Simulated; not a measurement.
Hg2TeF2, before and after

The cell of Hg2TeF2 is invented: species swapped into a database cell of Cs2HgSe2 (Pbam, No. 55), with F on the Cs sites, Te on the Hg sites and Hg on the Se sites. Lengths were set from tabulated atomic sizes, so they are only a guess.

start.cif

```cif
data_structure
_symmetry_space_group_name_H-M 'Pbam'
_symmetry_Int_Tables_number 55
_cell_length_a 6.8820
_cell_length_b 8.6858
_cell_length_c 3.9613
_cell_angle_alpha 90.000
_cell_angle_beta 90.000
_cell_angle_gamma 90.000
_cell_volume 236.79
loop_
_atom_site_label
_atom_site_type_symbol
_atom_site_symmetry_multiplicity
_atom_site_Wyckoff_symbol
_atom_site_fract_x
_atom_site_fract_y
_atom_site_fract_z
_atom_site_occupancy
Hg1 Hg 4 g 0.23025 0.59445 0.00000 1
Te1 Te 2 a 0.50000 0.50000 0.00000 1
F1 F 4 h 0.39222 0.83311 0.50000 1
```

Level of theory: DFT PBE, scalar-relativistic, plane waves, PAW. Cutoff 420 eV, Gaussian smearing, Γ-centred meshes. Cell and atoms relax first on a coarse mesh, the cell is then made exact in the group found at 0.06 to 0.08 Å, and last on a converged mesh; the steps can't lower the symmetry of their start. No spin polarisation.

end.cif

```cif
data_structure
_symmetry_space_group_name_H-M 'Pbam'
_symmetry_Int_Tables_number 55
_cell_length_a 7.1597
_cell_length_b 8.4557
_cell_length_c 3.3132
_cell_angle_alpha 90.000
_cell_angle_beta 90.000
_cell_angle_gamma 90.000
_cell_volume 200.58
loop_
_atom_site_label
_atom_site_type_symbol
_atom_site_symmetry_multiplicity
_atom_site_Wyckoff_symbol
_atom_site_fract_x
_atom_site_fract_y
_atom_site_fract_z
_atom_site_occupancy
Hg1 Hg 4 g 0.15264 0.66833 0.00000 1
Te1 Te 2 a 0.50000 0.50000 0.00000 1
F1 F 4 h 0.40854 0.85412 0.50000 1
```

The symmetry stays Pbam (No. 55). The volume per atom shrinks by 15.3 %, from 23.7 to 20.1 Å³. The shortest distance goes from 2.03 Å (Hg–Te) to 2.42 Å (Hg–F).

For Hg2TeF2, the volume per atom is 20.06 Å³. The density is 9.38 g/cm³, the formation energy is −0.78 eV/atom and the gap on the 4×4×10 mesh of the 10-atom cell is 0 eV (a metal).

Formation energies are uncorrected and refer to the elements' standard structures at the same level (F₂ as a molecule). The references include crystalline Hg.

The last run used Gaussian smearing of 0.10 eV. These runs have no spin–orbit coupling, which can matter for Hg and Te. The reference form of Te is held partly by dispersion forces, which this level lacks. Symmetry constrained the relaxation, so the result can be a saddle point. Another cell of the same search, in R3m, lies 159 meV/atom lower, so this cell isn't the stable form at this level.

Cost: 3 of the runs behind this (PBE cell relaxation; inputs of 5 to 10 atoms) took 85 s to 13 min of wall time each, on one thread of Arm Neoverse V2. Launch command: `dft run input.yaml --threads 1 --pin off --max-ram 2560MiB --backend cpu --events-out ev --progress --plain --runs-dir out`. The hosts were shared, so the times are rough. The program was a development build.
